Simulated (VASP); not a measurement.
# PbTe: on-the-fly training of a machine-learned force field

PbTe, Pm-3m (no. 221), 16 atoms in the cell. PBE, machine-learned force field (on-the-fly training); PAW potentials Pb, Te (PBE set).

Atoms in the training cell: 16; Temperature the field is meant for (K): 700; Ensemble of the training: NVT, Langevin, temperature ramp.

## Input

INCAR:
```
SYSTEM = TePb
  PREC = Normal
  ENCUT = 230
  EDIFF = 1E-6
  ISMEAR = 0
  SIGMA = 0.05
  ALGO = Normal
  LREAL = Auto
  LASPH = .True.
  NELM = 80
  NELMIN = 4
  LWAVE = .False.
  LCHARG = .False.
  GGA = PE
  KPAR = 4
  NCORE = 2
  IBRION = 0
  NSW = 3000
  POTIM = 3
  TEBEG = 350
  TEEND = 910
  ISYM = 0
  MDALGO = 3
  LANGEVIN_GAMMA = 10 10
  ISIF = 2
  RANDOM_SEED = 752680 0 0
  ML_LMLFF = .True.
  ML_MODE = train
  NWRITE = 0
  ML_MCONF = 600
  ML_MB = 1200
```

KPOINTS:
```
k-points
0
Monkhorst-Pack
  2 2 2
```

POSCAR:
```
TePb
1.0
    8.004574000000      0.000000000000      0.000000000000
    0.000000000000      8.004574000000      0.000000000000
    0.000000000000      0.000000000000      8.004574000000
Pb Te
8 8
Direct
   -0.006011048872     -0.009927016695     -0.001861647769
    0.003151537394      0.008515480268      0.500822327829
   -0.004142486437      0.494117510648      0.005612384400
    0.012253866674      0.502044596821      0.490755320665
    0.492817117772      0.011993286006      0.001520748816
    0.487016412048     -0.000627362751      0.491280790407
    0.495283036219      0.496342047760     -0.005346793258
    0.504147966928      0.499527125577      0.495581791675
    0.253070528125      0.256220358313      0.237684366178
    0.248075624314      0.242648597994      0.748702077900
    0.240334885429      0.750155089283      0.249716019308
    0.247718771160      0.742145042284      0.747030270464
    0.741819710318      0.239841742387      0.251684929635
    0.741684629779      0.258772205250      0.755371336357
    0.735024936799      0.752039800265      0.241741846892
    0.750247787479      0.750327052952      0.735095298351
```

Commands:
```
cat potpaw_PBE.64/Pb/POTCAR potpaw_PBE.64/Te/POTCAR > POTCAR
# POSCAR: the crystal's sites, moved at random by about 0.06 A along each axis
mpirun -np 8 vasp_std > vasp.out
cp ML_ABN ../ML_AB.train
```

## Result

- MD steps with a DFT calculation: 228
- MD steps: 3000
- Force error on the training data while learning (meV/Å): 49.9
- Energy error on the training data while learning (meV/atom): 2.427
- Last threshold of the force error (eV/Å): 0.0368

Errors on the training data as learning went on:

| MD step | Energy (meV/atom) | Forces (meV/Å) | Stress (kbar) |
|---|---|---|---|
| 1 | 15.314 | 21.2 | 62.37 |
| 6 | 0.020 | 22.8 | 0.08 |
| 12 | 0.086 | 19.7 | 0.21 |
| 37 | 0.109 | 17.5 | 0.26 |
| 107 | 0.245 | 22.0 | 0.43 |
| 212 | 0.410 | 29.3 | 0.78 |
| 335 | 0.744 | 32.7 | 0.99 |
| 634 | 1.521 | 37.3 | 0.99 |
| 960 | 1.894 | 40.4 | 1.01 |
| 1298 | 1.955 | 42.3 | 1.07 |
| 1834 | 1.906 | 43.9 | 1.16 |
| 2025 | 1.882 | 45.3 | 1.16 |
| 2329 | 2.132 | 47.7 | 1.28 |
| 2902 | 2.427 | 49.9 | 1.27 |

DFT calculations in each fifth of the run: 77, 44, 27, 57, 23.

ML_LOGFILE:
```
ML_LOGFILE 0.2.5

* MEMORY INFORMATION ********************

Estimated memory consumption for ML force field generation (MB):

Persistent allocations for force field  :    139.8
|
|-- CMAT for basis  :     25.3
|-- SINV for basis  :      6.3
|-- FMAT for basis  :     84.5
|-- DESC for basis  :      3.0
|-- DESC product matrix  :      3.2

Persistent allocations for ab initio data     :      1.0
|
|-- Ab initio data  :      0.9
|-- Ab initio data (new)  :      0.0

Temporary allocations for sparsification  :     44.0
|
|-- SVD matrices  :     43.9

Other temporary allocations  :     16.8
|
|-- Descriptors  :      3.2
|-- Regression  :     10.7
|-- Prediction  :      2.8

Total memory consumption  :    207.6

********************

* MACHINE LEARNING SETTINGS ********************

General settings
------------------------------------------------------------
Machine learning operation mode in strings (supertag)  :         train (I) ML_MODE
Machine learning operation mode  :             0     ML_ISTART
Machine learning force field type  :        kernel     ML_TYPE
Controls the verbosity of the output at each MD step when machine learning is used  :             1     ML_OUTPUT_MODE
[... 444 lines left out ...]

Program part                                         system clock (sec)       cpu time (sec)
---------------------------------------------------|--------------------|-------------------
Setup (file I/O, parameters,...)                   |              0.327 |              0.245
Descriptor and design matrix                       |             26.099 |             23.009
Sparsification of configurations                   |              5.891 |              5.267
Regression                                         |              9.801 |              8.512
Prediction                                         |             51.294 |             44.704
---------------------------------------------------|--------------------|-------------------
TOTAL                                              |             93.412 |             81.736

********************
```

Limits: this is another structure than the stable one of the compound; these errors are on the data that the field was fitted to, not on fresh structures.

VASP 6.6.1 took 1340 s on 8 cores (Intel Xeon Platinum 8488C (Sapphire Rapids)), a shared host.
